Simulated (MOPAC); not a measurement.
# CdTe at PM7: moving one setting at a time

Aim: start from a run with usual settings and see what each changed setting does to the results.

Program: MOPAC 23.2.5. Level of theory: PM7, atoms fixed, no spin polarisation. These are calculated values, not measurements.

**1. The system as given**

Symmetry: P6_3mc, No. 186, hexagonal system. The conventional cell has a = 4.634 Å, b = 4.634 Å, c = 7.596 Å, α = 90.00°, β = 90.00°, γ = 120.00°. Cd (site symmetry 3m) is surrounded by 4 Te at 2.84 Å. Te (site symmetry 3m) has 4 Cd at 2.84 Å as nearest neighbours.

Coordinates:

```cif
data_structure
_symmetry_space_group_name_H-M 'P 1'
_symmetry_Int_Tables_number 1
_cell_length_a 4.6341
_cell_length_b 4.6341
_cell_length_c 7.5963
_cell_angle_alpha 90.000
_cell_angle_beta 90.000
_cell_angle_gamma 120.000
_cell_volume 141.28
loop_
_atom_site_label
_atom_site_type_symbol
_atom_site_fract_x
_atom_site_fract_y
_atom_site_fract_z
_atom_site_occupancy
Cd1 Cd 0.33333 0.66667 0.00027 1
Cd2 Cd 0.66667 0.33333 0.50027 1
Te1 Te 0.33333 0.66667 0.37473 1
Te2 Te 0.66667 0.33333 0.87473 1
```

The structure type (wurtzite) is imposed and need not be the compound's stable one.

**2. The reference run**

The gap of PM6 and PM7 is a difference of Hartree-Fock-like orbital energies, with no screening; it often comes out too large, and it hangs on the parameters.

run.mop reads:

```
PM7 1SCF GRADIENTS AUX(PRECISION=6) THREADS=1
crystal as a cluster of 3x3x2 conventional cells

Cd 0.000000 1 2.675504 1 0.002017 1
Cd 2.317054 1 1.337752 1 3.800174 1
Te 0.000000 1 2.675504 1 2.846600 1
Te 2.317054 1 1.337752 1 6.644758 1
Cd 0.000000 1 2.675504 1 7.598331 1
Cd 2.317054 1 1.337752 1 11.396489 1
Te 0.000000 1 2.675504 1 10.442915 1
Te 2.317054 1 1.337752 1 14.241072 1
Cd -2.317054 1 6.688759 1 0.002017 1
Cd 0.000000 1 5.351007 1 3.800174 1
Te -2.317054 1 6.688759 1 2.846600 1
Te 0.000000 1 5.351007 1 6.644758 1
Cd -2.317054 1 6.688759 1 7.598331 1
Cd 0.000000 1 5.351007 1 11.396489 1
Te -2.317054 1 6.688759 1 10.442915 1
Te 0.000000 1 5.351007 1 14.241072 1
Cd -4.634108 1 10.702015 1 0.002017 1
Cd -2.317054 1 9.364263 1 3.800174 1
Te -4.634108 1 10.702015 1 2.846600 1
Te -2.317054 1 9.364263 1 6.644758 1
Cd -4.634108 1 10.702015 1 7.598331 1
Cd -2.317054 1 9.364263 1 11.396489 1
Te -4.634108 1 10.702015 1 10.442915 1
Te -2.317054 1 9.364263 1 14.241072 1
Cd 4.634108 1 2.675504 1 0.002017 1
Cd 6.951163 1 1.337752 1 3.800174 1
Te 4.634108 1 2.675504 1 2.846600 1
Te 6.951163 1 1.337752 1 6.644758 1
Cd 4.634108 1 2.675504 1 7.598331 1
Cd 6.951163 1 1.337752 1 11.396489 1
Te 4.634108 1 2.675504 1 10.442915 1
Te 6.951163 1 1.337752 1 14.241072 1
Cd 2.317054 1 6.688759 1 0.002017 1
Cd 4.634108 1 5.351007 1 3.800174 1
Te 2.317054 1 6.688759 1 2.846600 1
Te 4.634108 1 5.351007 1 6.644758 1
Cd 2.317054 1 6.688759 1 7.598331 1
Cd 4.634108 1 5.351007 1 11.396489 1
Te 2.317054 1 6.688759 1 10.442915 1
Te 4.634108 1 5.351007 1 14.241072 1
Cd 0.000000 1 10.702015 1 0.002017 1
Cd 2.317054 1 9.364263 1 3.800174 1
Te 0.000000 1 10.702015 1 2.846600 1
Te 2.317054 1 9.364263 1 6.644758 1
Cd 0.000000 1 10.702015 1 7.598331 1
Cd 2.317054 1 9.364263 1 11.396489 1
Te 0.000000 1 10.702015 1 10.442915 1
Te 2.317054 1 9.364263 1 14.241072 1
Cd 9.268217 1 2.675504 1 0.002017 1
Cd 11.585271 1 1.337752 1 3.800174 1
Te 9.268217 1 2.675504 1 2.846600 1
Te 11.585271 1 1.337752 1 6.644758 1
Cd 9.268217 1 2.675504 1 7.598331 1
Cd 11.585271 1 1.337752 1 11.396489 1
Te 9.268217 1 2.675504 1 10.442915 1
Te 11.585271 1 1.337752 1 14.241072 1
Cd 6.951163 1 6.688759 1 0.002017 1
Cd 9.268217 1 5.351007 1 3.800174 1
Te 6.951163 1 6.688759 1 2.846600 1
Te 9.268217 1 5.351007 1 6.644758 1
Cd 6.951163 1 6.688759 1 7.598331 1
Cd 9.268217 1 5.351007 1 11.396489 1
Te 6.951163 1 6.688759 1 10.442915 1
Te 9.268217 1 5.351007 1 14.241072 1
Cd 4.634108 1 10.702015 1 0.002017 1
Cd 6.951163 1 9.364263 1 3.800174 1
Te 4.634108 1 10.702015 1 2.846600 1
Te 6.951163 1 9.364263 1 6.644758 1
Cd 4.634108 1 10.702015 1 7.598331 1
Cd 6.951163 1 9.364263 1 11.396489 1
Te 4.634108 1 10.702015 1 10.442915 1
Te 6.951163 1 9.364263 1 14.241072 1
Tv 13.902325 1 -0.000000 1 0.000000 1
Tv -6.951163 1 12.039767 1 0.000000 1
Tv 0.000000 1 0.000000 1 15.192628 1
```

Started as:

```bash
$ mopac run.mop
```

What it wrote, shortened:

```text
[...]
           Empirical Formula: Cd36 Te36  =    72 atoms
[...]
     SCF FIELD WAS ACHIEVED
[...]
                                                       MOPAC v23.2.5 Linux
          FINAL HEAT OF FORMATION =       -588.45429 KCAL/MOL =   -2462.09275 KJ/MOL
          H.o.F. per unit cell    =        -16.34595 KCAL, for 36 unit cells, unit cell = Cd1 Te1
          GRADIENT NORM           =        520.02989          =       61.28611 PER ATOM
          IONIZATION POTENTIAL    =          8.233131 EV
          HOMO LUMO ENERGIES (EV) =         -8.233 -2.588
          NO. OF FILLED LEVELS    =        144
          MOLECULAR WEIGHT        =       8640.3600         POINT GROUP:  Cs
          VOLUME OF UNIT CELL     =       2542.954 CUBIC ANGSTROMS
          DENSITY                 =          5.642 GRAMS/CC
                              A   =         13.902 ANGSTROMS
                              B   =         13.902 ANGSTROMS
                              C   =         15.193 ANGSTROMS
[...]
                             CARTESIAN COORDINATES
   1   Cd        0.000000000     2.675504000     0.002017000
   2   Cd        2.317054000     1.337752000     3.800174000
   3   Te        0.000000000     2.675504000     2.846600000
   4   Te        2.317054000     1.337752000     6.644758000
   5   Cd        0.000000000     2.675504000     7.598331000
   6   Cd        2.317054000     1.337752000    11.396489000
   7   Te        0.000000000     2.675504000    10.442915000
   8   Te        2.317054000     1.337752000    14.241072000
   9   Cd       -2.317054000     6.688759000     0.002017000
  10   Cd        0.000000000     5.351007000     3.800174000
  11   Te       -2.317054000     6.688759000     2.846600000
  12   Te        0.000000000     5.351007000     6.644758000
  13   Cd       -2.317054000     6.688759000     7.598331000
[...]
              NET ATOMIC CHARGES AND DIPOLE CONTRIBUTIONS
  ATOM NO.   TYPE          CHARGE      No. of ELECS.   s-Pop       p-Pop
    1         Cd           0.319218        1.6808     0.62976     1.05102
    2         Cd           0.319218        1.6808     0.62976     1.05102
    3         Te          -0.319218        6.3192     1.74903     4.57019
    4         Te          -0.319218        6.3192     1.74903     4.57019
    5         Cd           0.319218        1.6808     0.62976     1.05102
    6         Cd           0.319218        1.6808     0.62976     1.05102
    7         Te          -0.319218        6.3192     1.74903     4.57019
    8         Te          -0.319218        6.3192     1.74903     4.57019
    9         Cd           0.319218        1.6808     0.62976     1.05102
   10         Cd           0.319218        1.6808     0.62976     1.05102
   11         Te          -0.319218        6.3192     1.74903     4.57019
   12         Te          -0.319218        6.3192     1.74903     4.57019
[...]
 * JOB ENDED NORMALLY *
[...]
```

Wall time 2.2 s (1 thread of Arm Neoverse V1, shared host); peak memory 0.021 GiB.

Gap 5.65 eV. The 72 atoms of the cluster fold only a few k-points onto the zone centre, so gap and energy may not be converged in the cluster's size.

**3. Change: CUTOFP = 40**

run.mop: that of step 2 with these lines changed.

```diff
@@ -1,2 +1,2 @@
-PM7 1SCF GRADIENTS AUX(PRECISION=6) THREADS=1
+PM7 1SCF CUTOFP=40 GRADIENTS AUX(PRECISION=6) THREADS=1
 crystal as a cluster of 3x3x2 conventional cells
```

Started as:

```bash
$ mopac run.mop
```

What it wrote, shortened:

```text
[...]
           Empirical Formula: Cd36 Te36  =    72 atoms
[...]
     SCF FIELD WAS ACHIEVED
[...]
                                                       MOPAC v23.2.5 Linux
          FINAL HEAT OF FORMATION =       -587.68482 KCAL/MOL =   -2458.87330 KJ/MOL
          H.o.F. per unit cell    =        -16.32458 KCAL, for 36 unit cells, unit cell = Cd1 Te1
          GRADIENT NORM           =        519.83426          =       61.26306 PER ATOM
          IONIZATION POTENTIAL    =          8.230791 EV
          HOMO LUMO ENERGIES (EV) =         -8.231 -2.593
          NO. OF FILLED LEVELS    =        144
          MOLECULAR WEIGHT        =       8640.3600         POINT GROUP:  Cs
          VOLUME OF UNIT CELL     =       2542.954 CUBIC ANGSTROMS
          DENSITY                 =          5.642 GRAMS/CC
                              A   =         13.902 ANGSTROMS
                              B   =         13.902 ANGSTROMS
                              C   =         15.193 ANGSTROMS
[...]
              NET ATOMIC CHARGES AND DIPOLE CONTRIBUTIONS
  ATOM NO.   TYPE          CHARGE      No. of ELECS.   s-Pop       p-Pop
    1         Cd           0.317860        1.6821     0.63076     1.05138
    2         Cd           0.317860        1.6821     0.63076     1.05138
    3         Te          -0.317860        6.3179     1.74901     4.56885
    4         Te          -0.317860        6.3179     1.74901     4.56885
    5         Cd           0.317860        1.6821     0.63076     1.05138
    6         Cd           0.317860        1.6821     0.63076     1.05138
    7         Te          -0.317860        6.3179     1.74901     4.56885
    8         Te          -0.317860        6.3179     1.74901     4.56885
    9         Cd           0.317860        1.6821     0.63076     1.05138
   10         Cd           0.317860        1.6821     0.63076     1.05138
   11         Te          -0.317860        6.3179     1.74901     4.56885
   12         Te          -0.317860        6.3179     1.74901     4.56885
[...]
 * JOB ENDED NORMALLY *
[...]
```

Run time: 2.8 s. Hardware: 1 thread of Arm Neoverse V1, shared host; peak memory 0.025 GiB.

Against the reference run the gap moves by -0.01 eV and the energy by +0.5 meV/atom.

**4. Change: CUTOFP = 10**

run.mop: that of step 3 with these lines changed.

```diff
@@ -1,2 +1,2 @@
-PM7 1SCF CUTOFP=40 GRADIENTS AUX(PRECISION=6) THREADS=1
+PM7 1SCF CUTOFP=10 GRADIENTS AUX(PRECISION=6) THREADS=1
 crystal as a cluster of 3x3x2 conventional cells
```

Started as:

```bash
$ mopac run.mop
```

What it wrote, shortened:

```text
[...]
           Empirical Formula: Cd36 Te36  =    72 atoms
[...]
     SCF FIELD WAS ACHIEVED
[...]
                                                       MOPAC v23.2.5 Linux
          FINAL HEAT OF FORMATION =       -583.39242 KCAL/MOL =   -2440.91390 KJ/MOL
          H.o.F. per unit cell    =        -16.20535 KCAL, for 36 unit cells, unit cell = Cd1 Te1
          GRADIENT NORM           =        514.67839          =       60.65543 PER ATOM
          IONIZATION POTENTIAL    =          8.218850 EV
          HOMO LUMO ENERGIES (EV) =         -8.219 -2.614
          NO. OF FILLED LEVELS    =        144
          MOLECULAR WEIGHT        =       8640.3600         POINT GROUP:  Cs
          VOLUME OF UNIT CELL     =       2542.954 CUBIC ANGSTROMS
          DENSITY                 =          5.642 GRAMS/CC
                              A   =         13.902 ANGSTROMS
                              B   =         13.902 ANGSTROMS
                              C   =         15.193 ANGSTROMS
[...]
              NET ATOMIC CHARGES AND DIPOLE CONTRIBUTIONS
  ATOM NO.   TYPE          CHARGE      No. of ELECS.   s-Pop       p-Pop
    1         Cd           0.309715        1.6903     0.63686     1.05343
    2         Cd           0.309716        1.6903     0.63686     1.05343
    3         Te          -0.309715        6.3097     1.74893     4.56078
    4         Te          -0.309716        6.3097     1.74893     4.56078
    5         Cd           0.309716        1.6903     0.63686     1.05343
    6         Cd           0.309716        1.6903     0.63686     1.05343
    7         Te          -0.309716        6.3097     1.74893     4.56078
    8         Te          -0.309716        6.3097     1.74893     4.56078
    9         Cd           0.309716        1.6903     0.63686     1.05343
   10         Cd           0.309716        1.6903     0.63686     1.05343
   11         Te          -0.309716        6.3097     1.74893     4.56078
   12         Te          -0.309715        6.3097     1.74893     4.56078
[...]
 * JOB ENDED NORMALLY *
[...]
```

Run time: 1.2 s. Hardware: 1 thread of Arm Neoverse V1, shared host; peak memory 0.018 GiB.

Against the reference run the gap moves by -0.04 eV and the energy by +3.0 meV/atom.

**5. Change: method = PM6-D3H4**

run.mop: that of step 4 with these lines changed.

```diff
@@ -1,2 +1,2 @@
-PM7 1SCF CUTOFP=10 GRADIENTS AUX(PRECISION=6) THREADS=1
+PM6-D3H4 1SCF GRADIENTS AUX(PRECISION=6) THREADS=1
 crystal as a cluster of 3x3x2 conventional cells
```

Started as:

```bash
$ mopac run.mop
```

What it wrote, shortened:

```text
[...]
           Empirical Formula: Cd36 Te36  =    72 atoms
[...]
     SCF FIELD WAS ACHIEVED
[...]
                                                       MOPAC v23.2.5 Linux
          FINAL HEAT OF FORMATION =     -12139.18081 KCAL/MOL =  -50790.33252 KJ/MOL
          H.o.F. per unit cell    =       -337.19947 KCAL, for 36 unit cells, unit cell = Cd1 Te1
          GRADIENT NORM           =       1889.21322          =       222.64592 PER ATOM
          IONIZATION POTENTIAL    =          6.671695 EV
          HOMO LUMO ENERGIES (EV) =         -6.672  1.421
          NO. OF FILLED LEVELS    =        144
          MOLECULAR WEIGHT        =       8640.3600         POINT GROUP:  Cs
          VOLUME OF UNIT CELL     =       2542.954 CUBIC ANGSTROMS
          DENSITY                 =          5.642 GRAMS/CC
                              A   =         13.902 ANGSTROMS
                              B   =         13.902 ANGSTROMS
                              C   =         15.193 ANGSTROMS
[...]
              NET ATOMIC CHARGES AND DIPOLE CONTRIBUTIONS
  ATOM NO.   TYPE          CHARGE      No. of ELECS.   s-Pop       p-Pop
    1         Cd           0.844067        1.1559     0.61672     0.53922
    2         Cd           0.844092        1.1559     0.61670     0.53921
    3         Te          -0.844025        6.8440     1.77657     5.06745
    4         Te          -0.844079        6.8441     1.77656     5.06752
    5         Cd           0.844081        1.1559     0.61670     0.53921
    6         Cd           0.844093        1.1559     0.61670     0.53920
    7         Te          -0.844036        6.8440     1.77657     5.06747
    8         Te          -0.844074        6.8441     1.77657     5.06751
    9         Cd           0.844083        1.1559     0.61671     0.53921
   10         Cd           0.844072        1.1559     0.61671     0.53922
   11         Te          -0.844071        6.8441     1.77657     5.06750
   12         Te          -0.844032        6.8440     1.77657     5.06746
[...]
 * JOB ENDED NORMALLY *
[...]
```

Run time: 2.2 s. Hardware: 1 thread of Arm Neoverse V1, shared host; peak memory 0.028 GiB.

Totals of another method or basis aren't compared here. The state is unphysical (a heat of formation of -169 kcal/mol an atom), so these numbers say nothing of the crystal.

**6. Change: method = PM3**

run.mop: that of step 5 with these lines changed.

```diff
@@ -1,2 +1,2 @@
-PM6-D3H4 1SCF GRADIENTS AUX(PRECISION=6) THREADS=1
+PM3 1SCF GRADIENTS AUX(PRECISION=6) THREADS=1
 crystal as a cluster of 3x3x2 conventional cells
```

Started as:

```bash
$ mopac run.mop
```

What it wrote, shortened:

```text
[...]
           Empirical Formula: Cd36 Te36  =    72 atoms
[...]
     SCF FIELD WAS ACHIEVED
[...]
                                                       MOPAC v23.2.5 Linux
          FINAL HEAT OF FORMATION =      -3043.67362 KCAL/MOL =  -12734.73041 KJ/MOL
          H.o.F. per unit cell    =        -84.54649 KCAL, for 36 unit cells, unit cell = Cd1 Te1
          GRADIENT NORM           =         81.05976          =       9.55298 PER ATOM
          IONIZATION POTENTIAL    =          7.328574 EV
          HOMO LUMO ENERGIES (EV) =         -7.329 -4.823
          NO. OF FILLED LEVELS    =        144
          MOLECULAR WEIGHT        =       8640.3600         POINT GROUP:  Cs
          VOLUME OF UNIT CELL     =       2542.954 CUBIC ANGSTROMS
          DENSITY                 =          5.642 GRAMS/CC
                              A   =         13.902 ANGSTROMS
                              B   =         13.902 ANGSTROMS
                              C   =         15.193 ANGSTROMS
[...]
              NET ATOMIC CHARGES AND DIPOLE CONTRIBUTIONS
  ATOM NO.   TYPE          CHARGE      No. of ELECS.   s-Pop       p-Pop
    1         Cd           1.170164        0.8298     0.81032     0.01952
    2         Cd           1.170165        0.8298     0.81032     0.01952
    3         Te          -1.170122        7.1701     1.96720     5.20292
    4         Te          -1.170156        7.1702     1.96720     5.20296
    5         Cd           1.170169        0.8298     0.81031     0.01952
    6         Cd           1.170168        0.8298     0.81031     0.01952
    7         Te          -1.170134        7.1701     1.96720     5.20293
    8         Te          -1.170154        7.1702     1.96720     5.20295
    9         Cd           1.170162        0.8298     0.81032     0.01952
   10         Cd           1.170164        0.8298     0.81032     0.01952
   11         Te          -1.170142        7.1701     1.96720     5.20294
   12         Te          -1.170124        7.1701     1.96720     5.20292
[...]
 * JOB ENDED NORMALLY *
[...]
```

Wall time 8.4 s (1 thread of Arm Neoverse V1, shared host); peak memory 0.021 GiB.

Totals of another method or basis aren't compared here.

**7. Change: SCFCRT = 1e-2**

run.mop: that of step 6 with these lines changed.

```diff
@@ -1,2 +1,2 @@
-PM3 1SCF GRADIENTS AUX(PRECISION=6) THREADS=1
+PM7 1SCF SCFCRT=1.D-2 GRADIENTS AUX(PRECISION=6) THREADS=1
 crystal as a cluster of 3x3x2 conventional cells
```

Started as:

```bash
$ mopac run.mop
```

What it wrote, shortened:

```text
[...]
           Empirical Formula: Cd36 Te36  =    72 atoms
[...]
     SCF FIELD WAS ACHIEVED
[...]
                                                       MOPAC v23.2.5 Linux
          FINAL HEAT OF FORMATION =       -588.42779 KCAL/MOL =   -2461.98186 KJ/MOL
          H.o.F. per unit cell    =        -16.34522 KCAL, for 36 unit cells, unit cell = Cd1 Te1
          GRADIENT NORM           =        519.73904          =       61.25184 PER ATOM
          IONIZATION POTENTIAL    =          8.233008 EV
          HOMO LUMO ENERGIES (EV) =         -8.233 -2.581
          NO. OF FILLED LEVELS    =        144
          MOLECULAR WEIGHT        =       8640.3600         POINT GROUP:  Cs
          VOLUME OF UNIT CELL     =       2542.954 CUBIC ANGSTROMS
          DENSITY                 =          5.642 GRAMS/CC
                              A   =         13.902 ANGSTROMS
                              B   =         13.902 ANGSTROMS
                              C   =         15.193 ANGSTROMS
[...]
              NET ATOMIC CHARGES AND DIPOLE CONTRIBUTIONS
  ATOM NO.   TYPE          CHARGE      No. of ELECS.   s-Pop       p-Pop
    1         Cd           0.321869        1.6781     0.62676     1.05137
    2         Cd           0.321870        1.6781     0.62676     1.05137
    3         Te          -0.321869        6.3219     1.74905     4.57282
    4         Te          -0.321870        6.3219     1.74905     4.57282
    5         Cd           0.321870        1.6781     0.62676     1.05137
    6         Cd           0.321870        1.6781     0.62676     1.05137
    7         Te          -0.321870        6.3219     1.74905     4.57282
    8         Te          -0.321869        6.3219     1.74905     4.57282
    9         Cd           0.321870        1.6781     0.62676     1.05137
   10         Cd           0.321870        1.6781     0.62676     1.05137
   11         Te          -0.321870        6.3219     1.74905     4.57282
   12         Te          -0.321869        6.3219     1.74905     4.57282
[...]
 * JOB ENDED NORMALLY *
[...]
```

Run time: 2.2 s. Hardware: 1 thread of Arm Neoverse V1, shared host; peak memory 0.021 GiB.

Against the reference run the gap moves by +0.01 eV and the energy by 0.0 meV/atom.

**8. Change: cluster = 1x1x1**

run.mop reads:

```
PM7 1SCF GRADIENTS AUX(PRECISION=6) THREADS=1
crystal as a cluster of 1x1x1 conventional cells

Cd 0.000000 1 2.675504 1 0.002017 1
Cd 2.317054 1 1.337752 1 3.800174 1
Te 0.000000 1 2.675504 1 2.846600 1
Te 2.317054 1 1.337752 1 6.644758 1
Tv 4.634108 1 -0.000000 1 0.000000 1
Tv -2.317054 1 4.013256 1 0.000000 1
Tv 0.000000 1 0.000000 1 7.596314 1
```

Started as:

```bash
$ mopac run.mop
```

What it wrote:

```text
[... start of the log left out ...]

          CARTESIAN COORDINATES

    NO.       ATOM           X           Y           Z

     1        Cd          0.0000      2.6755      0.0020
     2        Cd          2.3171      1.3378      3.8002
     3        Te          0.0000      2.6755      2.8466
     4        Te          2.3171      1.3378      6.6448

 General Reference for PM7:
 "Optimization of Parameters for Semiempirical Methods VI: More Modifications to the
 NDDO Approximations and Re-optimization of Parameters", J. J. P. Stewart, J. Mol. Mod., 1:32, 19 (2013)

           Empirical Formula: Cd2 Te2  =     4 atoms

          Excessive size of lattice vector summation
          To avoid this problem, pack atoms more tightly in the central unit cell (try MAKPOL)
          To over-ride this safety check, add keyword 'GEO-OK'

 ******************************************************************************
 *                                                                            *
 *     Error and normal termination messages reported in this calculation     *
 *                                                                            *
 * Excessive size of lattice vector summation                                 *
 * JOB ENDED NORMALLY                                                         *
 *                                                                            *
 ******************************************************************************

 TOTAL JOB TIME:             0.01 SECONDS

 == MOPAC DONE ==
```

It took 0.07 s on 1 thread of Arm Neoverse V1, shared host; peak memory 0.013 GiB.

The program refused the job: «Excessive size of lattice vector summation».

**9. What moved**

| change | ends | gap (eV) | energy (meV/atom) | pressure (GPa) | time |
| --- | --- | --- | --- | --- | --- |
| none | converged | 5.65 | 0 | – | 2.2 s |
| CUTOFP = 40 | converged | -0.01 | +0.5 | – | 2.8 s |
| CUTOFP = 10 | converged | -0.04 | +3.0 | – | 1.2 s |
| method = PM6-D3H4 | converged | +2.45 | – | – | 2.2 s |
| method = PM3 | converged | -3.14 | – | – | 8.4 s |
| SCFCRT = 1e-2 | converged | +0.01 | 0.0 | – | 2.2 s |
| cluster = 1x1x1 | refused | – | – | – | 0.07 s |

The first row holds values, the others changes from it. Keys are the program's: temperature in eV (tblite) or K (CP2K), cutoffs in Ry, CUTOFP in Å. Among the numerical settings, CUTOFP = 10 moves the energy most (+3.0 meV/atom). 1 of the 6 changes gave no result. The changed runs test settings; they are no properties of the crystal.
